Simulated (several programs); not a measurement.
## Many methods on one cell: MgSe (wurtzite)

Wurtzite MgSe, relaxed with r2SCAN in the unnamed code, was computed with several methods. Space group P6_3mc (No. 186), hexagonal; conventional cell a = 4.223 Å, c = 6.812 Å, 26.30 Å³ an atom. Around Mg lie 4 Se at 2.57–2.58 Å; around Se lie 4 Mg at 2.57–2.58 Å. The structure was generated, not taken from experiment, and needn't be the ground state; spin polarisation is off.

```
CELL_PARAMETERS angstrom
4.22281 0.00000 0.00000
-2.11140 3.65706 0.00000
0.00000 0.00000 6.81216
ATOMIC_POSITIONS crystal
Mg 0.33333 0.66667 0.99809
Mg 0.66667 0.33333 0.49809
Se 0.33333 0.66667 0.37691
Se 0.66667 0.33333 0.87691
```

Gaps and times are for a single point on this cell; volume and bulk modulus come from each method's own relaxation or energy curve at fixed shape, which is too stiff where a cell has free coordinates or axes. Times are rough, from shared hosts (Arm Neoverse N1; Arm Neoverse V2; NVIDIA H100 80GB HBM3), and each method has its own mesh and cell size. A dagger marks a closed or tiny gap in a crystal that DFT finds insulating: a failure of the method or a wrong SCF state. A double dagger marks a value from a curve with shape and coordinates held. PM6 (MOPAC), PM7 (MOPAC), GFN1-xTB (tblite), GFN2-xTB (tblite) treat a cluster of cells at its zone centre, which samples few k points: where these miss a band edge, the gap comes out too large for that reason alone. Gaps from k meshes are read at a limited set of points (mesh, symmetry points, PBE's band edges), so each method's own least gap may be somewhat smaller. xTB and the PM methods were fitted mostly to molecules, and can miss a solid's gap by electronvolts. Minimal bases can be far off for gaps. Times of the plane-wave ladder aren't listed, since it ran on unlike processors and cards. GLLB-SC's gap includes the derivative discontinuity. G0W0 is at finite bands, cutoff and mesh. d marks a direct gap, i an indirect one (no mark: not told apart), a dash a value that wasn't computed or didn't pass its checks.

```json
{"method": "PBEsol", "kind": "semilocal", "gap (eV)": "–", "own volume (Å³/atom)": "26.15", "bulk modulus (GPa)": "–", "atoms computed": "4", "processor time": "–"}
{"method": "light PBE (260 eV and a coarse mesh)", "kind": "light plane-wave", "gap (eV)": "2.65 d", "own volume (Å³/atom)": "27.01‡", "bulk modulus (GPa)": "39‡", "atoms computed": "4", "processor time": "2.2 s"}
{"method": "PM6 (MOPAC)", "kind": "semi-empirical", "gap (eV)": "2.49", "own volume (Å³/atom)": "–", "bulk modulus (GPa)": "–", "atoms computed": "cluster", "processor time": "–"}
{"method": "GFN1-xTB (tblite)", "kind": "tight binding", "gap (eV)": "0.01†", "own volume (Å³/atom)": "25.19‡", "bulk modulus (GPa)": "43‡", "atoms computed": "cluster", "processor time": "–"}
{"method": "PM7 (MOPAC)", "kind": "semi-empirical", "gap (eV)": "2.52", "own volume (Å³/atom)": "–", "bulk modulus (GPa)": "–", "atoms computed": "cluster", "processor time": "–"}
{"method": "GFN2-xTB (tblite)", "kind": "tight binding", "gap (eV)": "2.59", "own volume (Å³/atom)": "26.72‡", "bulk modulus (GPa)": "33‡", "atoms computed": "cluster", "processor time": "–"}
{"method": "PBE/SZV (CP2K)", "kind": "small basis", "gap (eV)": "1.70 d", "own volume (Å³/atom)": "–", "bulk modulus (GPa)": "–", "atoms computed": "4", "processor time": "–"}
{"method": "PBE/DZVP (CP2K)", "kind": "small basis", "gap (eV)": "2.51 d", "own volume (Å³/atom)": "–", "bulk modulus (GPa)": "–", "atoms computed": "4", "processor time": "–"}
{"method": "PBE", "kind": "semilocal", "gap (eV)": "2.66 d", "own volume (Å³/atom)": "26.93", "bulk modulus (GPa)": "45‡", "atoms computed": "4", "processor time": "–"}
{"method": "LDA", "kind": "semilocal", "gap (eV)": "2.39 d", "own volume (Å³/atom)": "25.31", "bulk modulus (GPa)": "–", "atoms computed": "4", "processor time": "–"}
{"method": "r2SCAN", "kind": "semilocal", "gap (eV)": "3.35 d", "own volume (Å³/atom)": "26.30", "bulk modulus (GPa)": "50‡", "atoms computed": "4", "processor time": "–"}
{"method": "GLLB-SC (GPAW)", "kind": "model potential", "gap (eV)": "4.99", "own volume (Å³/atom)": "–", "bulk modulus (GPa)": "–", "atoms computed": "4", "processor time": "–"}
{"method": "G0W0@PBE (180 eV screening cutoff)", "kind": "many-body", "gap (eV)": "4.16", "own volume (Å³/atom)": "–", "bulk modulus (GPa)": "–", "atoms computed": "4", "processor time": "–"}
{"method": "PBE/single zeta (GPAW)", "kind": "small basis", "gap (eV)": "2.45 d", "own volume (Å³/atom)": "–", "bulk modulus (GPa)": "–", "atoms computed": "4", "processor time": "–"}
{"method": "G0W0@PBE0 (180 eV screening cutoff)", "kind": "many-body", "gap (eV)": "4.86", "own volume (Å³/atom)": "–", "bulk modulus (GPa)": "–", "atoms computed": "4", "processor time": "–"}
{"method": "G0W0@HSE06 (180 eV screening cutoff)", "kind": "many-body", "gap (eV)": "4.66", "own volume (Å³/atom)": "–", "bulk modulus (GPa)": "–", "atoms computed": "4", "processor time": "–"}
{"method": "G0W0@r2SCAN (260 eV screening cutoff)", "kind": "many-body", "gap (eV)": "4.54", "own volume (Å³/atom)": "–", "bulk modulus (GPa)": "–", "atoms computed": "4", "processor time": "–"}
{"method": "PBE+SOC", "kind": "semilocal", "gap (eV)": "2.55 d", "own volume (Å³/atom)": "–", "bulk modulus (GPa)": "–", "atoms computed": "4", "processor time": "–"}
{"method": "HSE06", "kind": "hybrid", "gap (eV)": "3.63 d", "own volume (Å³/atom)": "–", "bulk modulus (GPa)": "–", "atoms computed": "4", "processor time": "–"}
{"method": "PBE0", "kind": "hybrid", "gap (eV)": "4.28 d", "own volume (Å³/atom)": "–", "bulk modulus (GPa)": "–", "atoms computed": "4", "processor time": "–"}
{"method": "DDH-PBE0", "kind": "hybrid", "gap (eV)": "4.05 d", "own volume (Å³/atom)": "–", "bulk modulus (GPa)": "–", "atoms computed": "4", "processor time": "–"}
```

Against HSE06 (3.63 eV) and with closed or daggered gaps left aside, the nearest gap at the points sampled is that of r2SCAN (-0.28 eV) and the farthest that of PBE/SZV (CP2K) (-1.93 eV). HSE06 is only a yardstick of convenience, and nearness to it can be luck.

Volumes against r2SCAN's: PBEsol -0.6 %, PBE +2.4 %, LDA -3.8 %.

Only the rows marked +SOC include spin-orbit coupling.
